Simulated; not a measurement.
An ordered 4-atom cell of MgCdTe2 on the zincblende lattice (R3m) was put through the program (plane waves). The starting cell comes from a relaxation with PBE.

Starting structure:
```
Mg Cd Te
1.0
     2.32384    1.34167    7.55964
    -2.32384    1.34167    7.55964
     0.00000   -2.68334    7.55964
Mg Cd Te
1 1 2
Direct
  0.00085 0.00085 0.00085
  0.49953 0.49953 0.49953
  0.37320 0.37320 0.37320
  0.87643 0.87643 0.87643
```

Abridged output:
```
Functional definition: r2SCAN
  parameter k0 = 0.174
  parameter k1 = 0.065
  parameter a1 = 4.9479
  exchange = r2scan_x(k0 = k0, k1 = k1, a1 = a1)
  correlation = r2scan_c
Crystal: 4 atoms, lattice volume = 141.418 Å³
Basis set: ecut = 500 eV, 3603 PW (Γ), FFT grids on a1−a3, a2−a3, a3
Bands: 38, of which v1, the nominal top of the filled ones, is band 31 counted from 1 (30 counted from 0)
Symmetry: 6 space group operations
Space group: R3m (ITA 160)
k-points: 32 of 216 (time reversal used)
preconditioner: auto → Resta (q_TF=auto, 2.378 Å⁻¹)  ε∞=3.1  [insulator: Δε(μ)=1.705 eV  σ=0.020 eV  ℏωp=15.9 eV]
SCF 1 converged in 7 iterations: F = -24187.471587 eV  dr2 = 3.40e-8
relax step 1: F+E_penalty+E_count = -24187.47158702 eV  max|allowed force component| = 3.228e-2 eV/Å  Δτ_max = 0.0000 Å  P = -0.895 GPa  Ω = 141.418 Å³
SCF 2 converged in 6 iterations: F = -24187.479318 eV  dr2 = 2.81e-7
relax step 2: F+E_penalty+E_count = -24187.47931826 eV  max|allowed force component| = 6.809e-2 eV/Å  Δτ_max = 0.0106 Å  P = +0.464 GPa  Ω = 136.518 Å³
SCF 3 converged in 5 iterations: F = -24187.481724 eV  dr2 = 2.06e-7
relax step 3: F+E_penalty+E_count = -24187.48172382 eV  max|allowed force component| = 2.247e-2 eV/Å  Δτ_max = 0.0113 Å  P = -0.007 GPa  Ω = 138.059 Å³
SCF 4 converged in 5 iterations: F = -24187.481766 eV  dr2 = 8.37e-9
relax step 4: F+E_penalty+E_count = -24187.48176612 eV  max|allowed force component| = 7.359e-3 eV/Å  Δτ_max = 0.0044 Å  P = -0.018 GPa  Ω = 138.126 Å³
SCF 5 converged in 5 iterations: F = -24187.481791 eV  dr2 = 2.41e-9
relax step 5: F+E_penalty+E_count = -24187.48179061 eV  max|allowed force component| = 2.176e-4 eV/Å  Δτ_max = 0.0012 Å  P = -0.001 GPa  Ω = 138.057 Å³
SCF 6 converged in 5 iterations: F = -24187.481286 eV  dr2 = 6.40e-12
relax step 6: F+E_penalty+E_count = -24187.48128609 eV  max|allowed force component| = 1.846e-4 eV/Å  Δτ_max = 0.0000 Å  P = -0.003 GPa  Ω = 138.057 Å³  (SCF on a basis re-selected at this cell)
Free energy (F): -24187.481286 eV
Fermi energy:    6.424458 eV
--- Per-component energies (eV) ---
  E_band       = -1546.104192
  E_kinetic    = 940.942290
  E_local      = -9055.677177
  E_nonlocal   = -489.566141
  E_hartree    = 4461.672712
  E_xc         = -425.592915
  E_vxc        = -508.181541
  E_paw        = -13776.904897
  E_vpaw       = -1390.497490
  E_vtau       = 33.530684
  E_ewald      = -5842.333821
  E_core_change = -0.021268
--- Stress (GPa, compression-positive) ---
       -0.003519       0.000000       0.000000
        0.000000      -0.003519       0.000000
        0.000000       0.000000      -0.003109
  P = ⅓ Tr σ = -0.0034 GPa (-0.034 kbar)
--- Relaxed structure (5 steps of the walk, 5 accepted, 1 SCFs on fresh bases) ---
  F+E_penalty+E_count = -24187.48128609 eV   max|allowed force component| = 1.846e-4 eV/Å
  cell:  # Å, volume = 138.0571 Å³
    - [2.304685, 1.330611, 7.503171]
    - [-2.304685, 1.330611, 7.503171]
    - [0.000000, -2.661221, 7.503171]
  atoms:
    - { symbol: Mg, position: [1.000827, 0.000827, 0.000827] }
    - { symbol: Cd, position: [0.499469, 0.499469, 0.499469] }
    - { symbol: Te, position: [0.373319, 0.373319, 0.373319] }
    - { symbol: Te, position: [0.876385, 0.876385, 0.876385] }
```

Problem. Reconstruct the input.

Solution.
```yaml
crystal:
  # lattice and atoms as above
kpoints:
  mp_grid: { grid: [6, 6, 6] }
hamiltonian:
  xc: r2scan
scf:
  occupations: { method: fermi_dirac, width: 0.02 }
relax:
  f_tol: 0.005
  cell: {}
```
The relax steps with a changing cell volume need the relax block with cell. The term E_vtau belongs to a meta-GGA, which reads the kinetic-energy density. Keys that aren't typed take their defaults; thresholds and the kind of smearing can't be read off these lines.

Command: `dft run input.yaml --threads 2 --pin off --max-ram 2211MiB --backend cpu --events-out ev --progress --plain --runs-dir out`. It took 76 s on 2 threads of Arm Neoverse V1 (shared host), load about 0.2 per core; peak host memory 0.75 GiB.

Computed, not measured; no magnetism was allowed, and whether the structure is a known phase isn't checked.
